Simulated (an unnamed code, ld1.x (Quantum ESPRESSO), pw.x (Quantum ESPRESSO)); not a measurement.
## From atom to crystal: ultrasoft potential for nitrogen

- Element: nitrogen (N)
- Generator: ld1.x (Quantum ESPRESSO) 7.5
- Type: ultrasoft
- Functional: LDA (PW92)
- Relativity: scalar-relativistic
- Frozen core: [He]
- Valence charge: 5
- Reference configuration: 2s2 2p3
- Partial waves: 2s (bound): rcut 0.75, rcutus 1.00 bohr; 2s channel at 1.85 Ry: rcut 0.75, rcutus 1.00 bohr; 2p (bound): rcut 1.95, rcutus 2.20 bohr; 2p channel at 0.4 Ry: rcut 1.95, rcutus 2.20 bohr; 3d channel at -0.15 Ry: rcut 1.70, rcutus 2.05 bohr; 3d channel at 1.8 Ry: rcut 1.70, rcutus 2.05 bohr
- Local potential: all-electron potential smoothed inside 1.00 bohr (lloc = -1)
- Core correction: Bessel-smoothed model core inside 0.70 bohr
- Augmentation charge: PSQ, radius 0.55 bohr

Atomic tests: cutoffs needed: 15 Ry and 35 Ry (the cutoffs (Ry, on a coarse ladder) from which the occupation-weighted sum of valence levels, in a spherical-Bessel basis at the reference potential, stays within 10 and 1 mRy of its value at 400 Ry); ghost test: no extra level below or beside the all-electron valence levels (s, p, d, f tested) (spherical-Bessel basis up to 400 Ry, 20 bohr box); largest excitation error: +75 meV (all-electron minus pseudo) for 2s0 2p5, out of 7 test configurations.

Crystal test: fcc N in pw.x 7.5, no spin, 18³ k-points, Fermi–Dirac smearing 0.01 Ry, cutoffs 45/900 Ry. The reference is all-electron LAPW (unnamed code) with the same functional, mesh and smearing; V0 and B0 come from Birch–Murnaghan fits to the pressures at five volumes. Errors are pseudo minus all-electron; Δ is the rms difference of the E(V) curves that follow from these fits, minima aligned, over ±6 % about the mean V0. Mesh and smearing are coarse, so the numbers serve the comparison and aren't converged zero-temperature values; the lattice is a test structure that the element need not adopt. Spin polarisation is left out.

All-electron: a0 = 3.046 Å (V0 = 7.06 Å³/atom), B0 = 220.9 GPa.

Question: How far does the potential miss the all-electron equation of state?

Answer: mean pressure error (GPa): -11.65. The pressure does not cross zero within the volumes sampled, so no fit is given. The largest radius (2.20 bohr) exceeds half the bond length (2.04 bohr), so the spheres overlap, which is one possible source of error among others. This is a poor potential for the solid.

```csv
V (Å³/atom),P all-electron (GPa),P pseudo (GPa)
6.716,12.35,-1.62
6.892,5.69,-6.99
7.069,-0.19,-11.72
7.246,-5.36,-15.86
7.422,-9.91,-19.50
```

Question: At the middle volume, how do free energy and pressure move when the wave cutoff is lowered (ecutrho held at 900 Ry)?

Answer:

```csv
cutoff (Ry),shift of F (meV/atom),shift of P (GPa)
20,+141.8,+2.59
27,+85.5,+2.51
36,+28.6,-0.19
```

The run at the middle volume (195 k-points, 6 iterations) took about 8.5 s on one core of a shared host (Neoverse-V1, 32 threads, 247 GiB, load 27).
